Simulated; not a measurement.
## Equation of state of sodium, bcc

Theory: DFT, PBEsol, plane waves (420 eV) with PAW, scalar-relativistic. (PAW data from PBE, frozen cores regenerated.)

The cell is scaled uniformly from the relaxed one, with fractional coordinates and shape fixed. Energies are extrapolated to zero smearing, pressures are those at the given smearing. Magnetic state: spin not included.

```json
{"V (Å³/atom)": "31.896", "E − E₀ (meV/atom)": "15.8", "P (GPa)": "1.30"}
{"V (Å³/atom)": "33.345", "E − E₀ (meV/atom)": "6.6", "P (GPa)": "0.79"}
{"V (Å³/atom)": "34.795", "E − E₀ (meV/atom)": "1.6", "P (GPa)": "0.37"}
{"V (Å³/atom)": "36.245", "E − E₀ (meV/atom)": "0.0", "P (GPa)": "0.02"}
{"V (Å³/atom)": "37.695", "E − E₀ (meV/atom)": "1.3", "P (GPa)": "-0.26"}
{"V (Å³/atom)": "39.145", "E − E₀ (meV/atom)": "5.0", "P (GPa)": "-0.51"}
{"V (Å³/atom)": "40.594", "E − E₀ (meV/atom)": "10.7", "P (GPa)": "-0.70"}
```

Q: Fit a third-order Birch-Murnaghan equation.

A: V₀ = 36.27 Å³/atom, B₀ = 7.9 GPa, B₀′ = 3.7.

Time and hardware: 7 timed runs behind this (PBEsol equation of state) took 2.6 to 4 s of wall time each (median 3.8 s), on one thread (processor not recorded). The program was a development build.
